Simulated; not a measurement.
Level of theory: DFT PBE, scalar-relativistic, plane waves, PAW. All cells share a 420 eV cutoff and Γ-centred k meshes spaced at most about 0.3 Å⁻¹ (2π included). No spin polarisation.

These are static total energies at zero pressure.

Problem. Which of these relaxed structures of LuAl₃N₄ is the lowest in energy?
A.

Space group P6_3mc (No. 186). a = 6.585 Å, b = 6.585 Å, c = 5.145 Å, α = 90.00°, β = 90.00°, γ = 120.00°
| atom | site | symmetry | x | y | z |
| --- | --- | --- | --- | --- | --- |
| Lu | 2b | 3m. | 0.6667 | 0.3333 | 0.4827 |
| Al | 6c | .m. | 0.3194 | 0.1597 | 0.9961 |
| N | 6c | .m. | 0.3043 | 0.1521 | 0.3653 |
| N | 2b | 3m. | 0.6667 | 0.3333 | 0.9230 |

B.

Space group Pmm2 (No. 25). a = 3.239 Å, b = 6.625 Å, c = 4.491 Å, α = 90.00°, β = 90.00°, γ = 90.00°
```json
{"atom": "Lu", "site": "1b", "symmetry": "mm2", "x": "0.0000", "y": "0.5000", "z": "0.7533"}
{"atom": "Al", "site": "2h", "symmetry": "m..", "x": "0.5000", "y": "0.2339", "z": "0.2495"}
{"atom": "Al", "site": "1a", "symmetry": "mm2", "x": "0.0000", "y": "0.0000", "z": "0.7578"}
{"atom": "N", "site": "2g", "symmetry": "m..", "x": "0.0000", "y": "0.2236", "z": "0.0190"}
{"atom": "N", "site": "1c", "symmetry": "mm2", "x": "0.5000", "y": "0.0000", "z": "0.5153"}
{"atom": "N", "site": "1d", "symmetry": "mm2", "x": "0.5000", "y": "0.5000", "z": "0.4366"}
```

C.

Space group Pmn2_1 (No. 31). a = 6.583 Å, b = 5.674 Å, c = 5.144 Å, α = 90.00°, β = 90.00°, γ = 90.00°
```tsv
atom	site	symmetry	x	y	z
Lu	2a	m..	0.0000	0.8376	0.9804
Al	2a	m..	0.0000	0.1861	0.4959
Al	4b	1	0.2501	0.6597	0.4955
N	2a	m..	0.0000	0.2099	0.8659
N	4b	1	0.2734	0.6506	0.8637
N	2a	m..	0.0000	0.8452	0.4244
```

Solution. C. The next of these, A, lies 28 meV/atom higher. Counting N atoms around Al and Lu (those within 1.25 times the shortest such distance or 1.15 times the sum of covalent radii; a plus sign parts nearer from farther groups): C has Lu 4+1, Al 4; A has Lu 4+1, Al 4; B has Lu 4, Al 4. All come from invented guesses.

Cells relaxed within their symmetry can be saddle points. Some types were kept out of the candidates beforehand, so the set may lack a known form.
